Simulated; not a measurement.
Ordered cells of (Al,In)As on the zincblende lattice and the end members AlAs and InAs in the same lattice type (22.88 and 28.50 Å³ an atom), all relaxed with r2SCAN; x is the share of In. All cells are spin-unpolarised, without nuclear motion, and some may be hypothetical.

- Al₃InAs₄ (R3m, 8 atoms): the symmetry is R3m (No. 160, trigonal); a = 4.088 Å, c = 40.122 Å in the conventional setting, 24.20 Å³ an atom. Al has 4 As at 2.44–2.49 Å; Al has 4 As at 2.46–2.49 Å; Al has 4 As at 2.46–2.48 Å; In has 4 As at 2.57–2.64 Å; As has 4 Al at 2.46–2.49 Å; As has 3 Al at 2.48 Å and 1 In at 2.64 Å; As has 1 Al at 2.44 Å and 3 In at 2.57 Å.
- Al₃InAs₄ (P-4m2, 8 atoms): the symmetry is P-4m2 (No. 115, tetragonal); a = 4.087 Å, c = 11.571 Å in the conventional setting, 24.16 Å³ an atom. Around Al lie 4 As at 2.46–2.47 Å; around As lie 4 Al at 2.47 Å; around Al lie 4 As at 2.47 Å; around As lie 2 Al at 2.46 Å and 2 In at 2.61 Å; around In lie 4 As at 2.61 Å.
- AlInAs₂ (P-4m2, 4 atoms): it is tetragonal, P-4m2 (No. 115); conventional cell a = 4.161 Å, c = 5.889 Å, 25.49 Å³ an atom. Around Al lie 4 As at 2.48 Å; around As lie 2 Al at 2.48 Å and 2 In at 2.62 Å; around In lie 4 As at 2.62 Å.
- AlIn₂As₃ (P3m1, 6 atoms): the symmetry is P3m1 (No. 156, trigonal); conventional cell a = 4.216 Å, c = 10.337 Å, 26.52 Å³ an atom. Al is surrounded by 4 As at 2.45–2.54 Å; In is surrounded by 4 As at 2.61–2.65 Å; In is surrounded by 4 As at 2.61–2.63 Å; As is surrounded by 3 Al at 2.54 Å and 1 In at 2.65 Å; As is surrounded by 4 In at 2.61–2.63 Å; As is surrounded by 1 Al at 2.45 Å and 3 In at 2.61 Å.
- AlIn₃As₄ (Pmm2, 8 atoms): the symmetry is Pmm2 (No. 25, orthorhombic); conventional cell a = 4.239 Å, b = 8.482 Å, c = 5.993 Å, 26.94 Å³ an atom. Al is surrounded by 4 As at 2.46–2.50 Å; As is surrounded by 2 Al at 2.50 Å and 2 In at 2.64 Å; In is surrounded by 4 As at 2.63–2.64 Å; As is surrounded by 1 Al at 2.46 Å and 3 In at 2.63–2.65 Å; In is surrounded by 4 As at 2.63–2.65 Å; As is surrounded by 4 In at 2.63 Å.

**Question.** How far does each cell lie from the end members in energy and in volume?

**Answer.**
```tsv
cell	x	energy above the end members (meV/atom)	volume against the straight line (%)
Al3InAs4 (R3m, 8 atoms)	0.250	+21	-0.4
Al3InAs4 (P-4m2, 8 atoms)	0.250	+13	-0.5
AlInAs2 (P-4m2, 4 atoms)	0.500	+15	-0.8
AlIn2As3 (P3m1, 6 atoms)	0.667	+24	-0.4
AlIn3As4 (Pmm2, 8 atoms)	0.750	+9	-0.6
```
The energies are static r2SCAN values for these orderings, counted from the weighted end members.

Cost: 29 timed runs behind this (inputs of 2 to 8 atoms) took 0.92 s to 2.5 min of wall time each (median 22 s), on 2 to 4 threads of various AMD EPYC and Arm Neoverse processors. Among them: r2SCAN single point (7 runs), 1.4 to 56 s each; r2SCAN relaxation (7 runs), 4.5 to 93 s each. Launch command of the longest: `dft run input.yaml --threads 2 --pin off --max-ram 20275MiB --backend cpu --events-out ev --progress --plain --runs-dir out`. This isn't a like-for-like benchmark. The hosts were shared, so the times are rough. The program was a development build.
